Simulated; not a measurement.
Calculated electric field gradients for Ta₂C under strain

The cell is an entry of the Crystallography Open Database (COD), relaxed with PBE at fixed cell and then changed (z compressed by 1 %, ions relaxed).

```yaml
crystal:
  lattice:
    - [3.10590, 0.00000, 0.00000]
    - [-1.55295, 2.68979, 0.00000]
    - [0.00000, 0.00000, 4.89694]
  atoms:
    - { symbol: Ta, position: [0.33333, 0.66667, 0.25416] }
    - { symbol: Ta, position: [0.66667, 0.33333, 0.74584] }
    - { symbol: C, position: [0.00000, 0.00000, 0.00000] }
```

Atom numbers follow the list; atoms alike are taken as one site, whose name carries the number of the first.

The numbers come from a DFT calculation (PBE, plane waves and PAW, scalar-relativistic, 420 eV cutoff, Γ-centred 17×17×10 k-points, Fermi–Dirac smearing 0.05 eV).

C_Q = eQV_zz/h, which is 24.18 MHz for Q = 1 b and V_zz = 10²¹ V/m²; η = (V_xx − V_yy)/V_zz.

¹⁸¹Ta: I = 7/2, Q = 3170 mb. Quadrupole moments are those of Pyykkö's year-2017 table.

```json
{"site": "Ta", "atoms (order as listed)": "1, 2", "first shell": "3 C at 2.18 Å", "V_xx, V_yy, V_zz (10²¹ V/m²)": "4.89, 4.89, -9.77", "η": "0.00", "C_Q (MHz)": "-749"}
{"site": "C", "atoms (order as listed)": "3", "first shell": "6 Ta at 2.18 Å", "V_xx, V_yy, V_zz (10²¹ V/m²)": "0.024, 0.024, -0.048", "η": "0.00", "C_Q (MHz)": "–"}
```

An axis of threefold or higher order runs through Ta and C, so V_zz lies along it and η is zero.

C has no stable isotope with a ground-state quadrupole moment in the table, so no C_Q is given.

The run finds no gap above 0.1 eV (a metal, or nearly one), so the gradients can move by 10 % or more with the k-mesh. Without spin–orbit coupling the gradients at and beside Ta can be off by some per cent, at some sites by more. With these PAW files V_zz is typically within 2 to 3 % of all-electron values, but misses above 10 % occur on Ta. At this changed cell the PBE pressure is 6 GPa.

The relaxation (3 steps) took 38 s of wall time (38 s of CPU time) and 0.62 GiB at its peak, on 1 thread of Intel Xeon Platinum 8259CL CPU @ 2.50GHz (Skylake/Cascade Lake) (x86_64; 16 cores open to the job, memory cap 3.0 GiB, no GPU), a shared host with a load of 0.7 a core.
